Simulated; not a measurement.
Input, command and steps of a relaxation.

```yaml
crystal:
  lattice:
    - [3.8650664689, 2.2314971662, 6.504457865]
    - [-3.8650664689, 2.2314971662, 6.504457865]
    - [0.0, -4.4629943325, 6.504457865]
  atoms:
    - { symbol: Cs, position: [0.1775, 0.3225, 0.75] }
    - { symbol: Cs, position: [0.75, 0.1775, 0.3225] }
    - { symbol: Cs, position: [0.3225, 0.75, 0.1775] }
    - { symbol: Cs, position: [0.8225, 0.6775, 0.25] }
    - { symbol: Cs, position: [0.25, 0.8225, 0.6775] }
    - { symbol: Cs, position: [0.6775, 0.25, 0.8225] }
    - { symbol: Ga, position: [0.5, 0.5, 0.5] }
    - { symbol: Ga, position: [0.0, 0.0, 0.0] }
basis:
  ecutwfc: 420
kpoints:
  mp_grid: { grid: [3, 3, 3] }
hamiltonian:
  xc: pbe
scf:
  occupations: { method: gaussian, width: 0.1 }
  lower_state_search: "off"
output:
  forces: true
  stress: true
  eigenvalues: true
relax:
  adjacent_minimum: "off"
  f_tol: 0.04
  max_steps: 70
  cell: { stress_tol: 0.4 }
```

```bash
dft run input.yaml --threads 1 --pin off --max-ram 2560MiB --backend cpu --events-out ev --progress --plain --runs-dir out
```

Theory: DFT PBE, scalar-relativistic, plane waves, PAW.

Of 12 frames 10 are shown, positions in Å and forces in eV/Å; the SCF threshold varies from step to step. Steps run on the plane waves of an earlier cell, with a Pulay correction in the pressure. The basis is chosen afresh for the last frame, the zero of the energies, and at times for earlier ones too; energy and pressure step there, also at an unchanged geometry. Here that happened at step 8 (-27 meV/atom, 0.7 GPa); the frames before carry an error of that size.

```xyz
8
Lattice="3.8651 2.2315 6.5045 -3.8651 2.2315 6.5045 0.0000 -4.4630 6.5045" Properties=species:S:1:pos:R:3:forces:R:3 pbc="T T T" step=1 free_energy_over_end_meV_per_atom=1180.34 pressure_GPa=12.86
Cs   -0.5604   -2.2315    8.1306   -0.9417    0.0000    0.0000
Cs    2.2128    0.6304    8.1306    0.4708   -0.8155    0.0000
Cs   -1.6523    1.6011    8.1306    0.4708    0.8155    0.0000
Cs    0.5604    2.2315   11.3828    0.9417    0.0000    0.0000
Cs   -2.2128   -0.6304   11.3828   -0.4708    0.8155    0.0000
Cs    1.6523   -1.6011   11.3828   -0.4708   -0.8155    0.0000
Ga    0.0000    0.0000    9.7567    0.0000    0.0000    0.0000
Ga    0.0000    0.0000    0.0000    0.0000    0.0000    0.0000
8
Lattice="4.0531 2.3401 6.8095 -4.0531 2.3401 6.8095 0.0000 -4.6801 6.8095" Properties=species:S:1:pos:R:3:forces:R:3 pbc="T T T" step=2 free_energy_over_end_meV_per_atom=718.65 pressure_GPa=8.06
Cs   -0.6746   -2.3401    8.5118   -0.7281    0.0000    0.0000
Cs    2.3639    0.5858    8.5118    0.3640   -0.6305    0.0000
Cs   -1.6892    1.7543    8.5118    0.3640    0.6305    0.0000
Cs    0.6746    2.3401   11.9166    0.7281    0.0000    0.0000
Cs   -2.3639   -0.5858   11.9166   -0.3640    0.6305    0.0000
Cs    1.6892   -1.7543   11.9166   -0.3640   -0.6305    0.0000
Ga    0.0000    0.0000   10.2142    0.0000    0.0000    0.0000
Ga    0.0000    0.0000    0.0000    0.0000    0.0000    0.0000
8
Lattice="4.2416 2.4489 7.1156 -4.2416 2.4489 7.1156 0.0000 -4.8978 7.1156" Properties=species:S:1:pos:R:3:forces:R:3 pbc="T T T" step=3 free_energy_over_end_meV_per_atom=381.76 pressure_GPa=4.60
Cs   -0.8497   -2.4489    8.8946   -0.5319    0.0000    0.0000
Cs    2.5456    0.4886    8.8946    0.2660   -0.4607    0.0000
Cs   -1.6960    1.9603    8.8946    0.2660    0.4607    0.0000
Cs    0.8497    2.4489   12.4524    0.5319    0.0000    0.0000
Cs   -2.5456   -0.4886   12.4524   -0.2660    0.4607    0.0000
Cs    1.6960   -1.9603   12.4524   -0.2660   -0.4607    0.0000
Ga    0.0000    0.0000   10.6735    0.0000    0.0000    0.0000
Ga    0.0000    0.0000    0.0000    0.0000    0.0000    0.0000
8
Lattice="4.5373 2.6196 7.6179 -4.5373 2.6196 7.6179 0.0000 -5.2393 7.6179" Properties=species:S:1:pos:R:3:forces:R:3 pbc="T T T" step=5 free_energy_over_end_meV_per_atom=80.73 pressure_GPa=0.56
Cs   -1.3666   -2.6196    9.5224   -0.1638    0.0000    0.0000
Cs    2.9519    0.1263    9.5224    0.0819   -0.1418    0.0000
Cs   -1.5854    2.4933    9.5224    0.0819    0.1418    0.0000
Cs    1.3666    2.6196   13.3313    0.1638    0.0000    0.0000
Cs   -2.9519   -0.1263   13.3313   -0.0819    0.1418    0.0000
Cs    1.5854   -2.4933   13.3313   -0.0819   -0.1418    0.0000
Ga    0.0000    0.0000   11.4268    0.0000    0.0000    0.0000
Ga    0.0000    0.0000    0.0000    0.0000    0.0000    0.0000
8
Lattice="4.5503 2.6271 7.7178 -4.5503 2.6271 7.7178 0.0000 -5.2543 7.7178" Properties=species:S:1:pos:R:3:forces:R:3 pbc="T T T" step=6 free_energy_over_end_meV_per_atom=60.62 pressure_GPa=-0.02
Cs   -1.5988   -2.6271    9.6473   -0.0346    0.0000    0.0000
Cs    3.0746   -0.0710    9.6473    0.0173   -0.0300    0.0000
Cs   -1.4758    2.6982    9.6473    0.0173    0.0300    0.0000
Cs    1.5988    2.6271   13.5062    0.0346    0.0000    0.0000
Cs   -3.0746    0.0710   13.5062   -0.0173    0.0300    0.0000
Cs    1.4758   -2.6982   13.5062   -0.0173   -0.0300    0.0000
Ga    0.0000    0.0000   11.5768    0.0000    0.0000    0.0000
Ga    0.0000    0.0000    0.0000    0.0000    0.0000    0.0000
8
Lattice="4.5247 2.6123 7.7402 -4.5247 2.6123 7.7402 0.0000 -5.2246 7.7402" Properties=species:S:1:pos:R:3:forces:R:3 pbc="T T T" step=7 free_energy_over_end_meV_per_atom=59.52 pressure_GPa=-0.03
Cs   -1.6748   -2.6123    9.6753    0.0135    0.0000    0.0000
Cs    3.0997   -0.1442    9.6753   -0.0067    0.0117    0.0000
Cs   -1.4250    2.7566    9.6753   -0.0067   -0.0117    0.0000
Cs    1.6748    2.6123   13.5454   -0.0135    0.0000    0.0000
Cs   -3.0997    0.1442   13.5454    0.0067   -0.0117    0.0000
Cs    1.4250   -2.7566   13.5454    0.0067    0.0117    0.0000
Ga    0.0000    0.0000   11.6103    0.0000    0.0000    0.0000
Ga    0.0000    0.0000    0.0000    0.0000    0.0000    0.0000
8
Lattice="4.5247 2.6123 7.7402 -4.5247 2.6123 7.7402 0.0000 -5.2246 7.7402" Properties=species:S:1:pos:R:3:forces:R:3 pbc="T T T" step=8 free_energy_over_end_meV_per_atom=32.56 pressure_GPa=0.64
Cs   -1.6748   -2.6123    9.6753    0.0144    0.0000    0.0000
Cs    3.0997   -0.1442    9.6753   -0.0072    0.0125    0.0000
Cs   -1.4250    2.7566    9.6753   -0.0072   -0.0125    0.0000
Cs    1.6748    2.6123   13.5454   -0.0144    0.0000    0.0000
Cs   -3.0997    0.1442   13.5454    0.0072   -0.0125    0.0000
Cs    1.4250   -2.7566   13.5454    0.0072    0.0125    0.0000
Ga    0.0000    0.0000   11.6103    0.0000    0.0000    0.0000
Ga    0.0000    0.0000    0.0000    0.0000    0.0000    0.0000
8
Lattice="4.6269 2.6714 8.3830 -4.6269 2.6714 8.3830 0.0000 -5.3427 8.3830" Properties=species:S:1:pos:R:3:forces:R:3 pbc="T T T" step=10 free_energy_over_end_meV_per_atom=5.23 pressure_GPa=0.18
Cs   -1.5719   -2.6714   10.4787    0.0187    0.0000    0.0000
Cs    3.0994   -0.0256   10.4787   -0.0094    0.0162    0.0000
Cs   -1.5275    2.6970   10.4787   -0.0094   -0.0162    0.0000
Cs    1.5719    2.6714   14.6702   -0.0187    0.0000    0.0000
Cs   -3.0994    0.0256   14.6702    0.0094   -0.0162    0.0000
Cs    1.5275   -2.6970   14.6702    0.0094    0.0162    0.0000
Ga    0.0000    0.0000   12.5745    0.0000    0.0000    0.0000
Ga    0.0000    0.0000    0.0000    0.0000    0.0000    0.0000
8
Lattice="4.6754 2.6993 8.7007 -4.6754 2.6993 8.7007 0.0000 -5.3987 8.7007" Properties=species:S:1:pos:R:3:forces:R:3 pbc="T T T" step=11 free_energy_over_end_meV_per_atom=0.76 pressure_GPa=0.01
Cs   -1.4973   -2.6993   10.8759    0.0112    0.0000    0.0000
Cs    3.0863    0.0530   10.8759   -0.0056    0.0097    0.0000
Cs   -1.5891    2.6464   10.8759   -0.0056   -0.0097    0.0000
Cs    1.4973    2.6993   15.2263   -0.0112    0.0000    0.0000
Cs   -3.0863   -0.0530   15.2263    0.0056   -0.0097    0.0000
Cs    1.5891   -2.6464   15.2263    0.0056    0.0097    0.0000
Ga    0.0000    0.0000   13.0511    0.0000    0.0000    0.0000
Ga    0.0000    0.0000    0.0000    0.0000    0.0000    0.0000
8
Lattice="4.6754 2.6993 8.7007 -4.6754 2.6993 8.7007 0.0000 -5.3987 8.7007" Properties=species:S:1:pos:R:3:forces:R:3 pbc="T T T" step=12 free_energy_over_end_meV_per_atom=0.00 pressure_GPa=0.02
Cs   -1.4973   -2.6993   10.8759    0.0112    0.0000    0.0000
Cs    3.0863    0.0530   10.8759   -0.0056    0.0097    0.0000
Cs   -1.5891    2.6464   10.8759   -0.0056   -0.0097    0.0000
Cs    1.4973    2.6993   15.2263   -0.0112    0.0000    0.0000
Cs   -3.0863   -0.0530   15.2263    0.0056   -0.0097    0.0000
Cs    1.5891   -2.6464   15.2263    0.0056    0.0097    0.0000
Ga    0.0000    0.0000   13.0511    0.0000    0.0000    0.0000
Ga    0.0000    0.0000    0.0000    0.0000    0.0000    0.0000
```

The start puts this composition into another compound's structure type, which needn't suit it. The cell swells from 42.1 to 82.4 Å³ an atom, so the end can be far from any stable crystal. At the end the space group is R-3c (tolerance 0.05 Å).

The run took 3 min on 1 thread of Arm Neoverse V1 (shared host), peak memory 0.86 GiB.

The k mesh is coarse.